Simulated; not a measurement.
**CdTe: from a first guess to the relaxed wurtzite type**

First guess:

```
CELL_PARAMETERS angstrom
4.55586 0.00000 0.00000
-2.27793 3.94549 0.00000
0.00000 0.00000 7.42605
ATOMIC_POSITIONS crystal
Cd 0.33333 0.66667 0.00000
Cd 0.66667 0.33333 0.50000
Te 0.33333 0.66667 0.37600
Te 0.66667 0.33333 0.87600
```

All numbers below come from an electronic-structure code, DFT, PBE, PAW with the program's default frozen-core files, scalar-relativistic.

Cell and atoms relax within the symmetry of the start on a 10×10×6 k mesh with 0.05 eV Fermi–Dirac smearing.

The start is built from a prototype, known or not as a phase of this compound; the cutoff is 420 eV.

Spin–orbit coupling is left out, though it moves levels of the heavy atoms by tenths of an eV or more.

(1) What is the pressure of the first guess?

(2) What does it relax to?

(3) How much energy does the relaxation release?

Answers

(1) 3.55 GPa.

(2) a = 4.676 Å, b = 4.676 Å, c = 7.669 Å, α = 90.00°, β = 90.00°, γ = 120.00° (conventional cell), 36.30 Å³ per atom:
```cif
data_structure
_symmetry_space_group_name_H-M 'P6_3mc'
_symmetry_Int_Tables_number 186
_cell_length_a 4.6758
_cell_length_b 4.6758
_cell_length_c 7.6687
_cell_angle_alpha 90.000
_cell_angle_beta 90.000
_cell_angle_gamma 120.000
_cell_volume 145.20
loop_
_atom_site_label
_atom_site_type_symbol
_atom_site_symmetry_multiplicity
_atom_site_Wyckoff_symbol
_atom_site_fract_x
_atom_site_fract_y
_atom_site_fract_z
_atom_site_occupancy
Cd1 Cd 2 b 0.33333 0.66667 0.00074 1
Te1 Te 2 b 0.33333 0.66667 0.37526 1
```

(3) 30 meV/atom.

The run behind this (4 atoms in its input) took 57 s (wall time) on one thread (processor not recorded). Command: `dft run input.yaml --threads 1 --pin off --max-ram 3072MiB --backend cpu --events-out ev --progress --plain --runs-dir out`. The program was a development build.
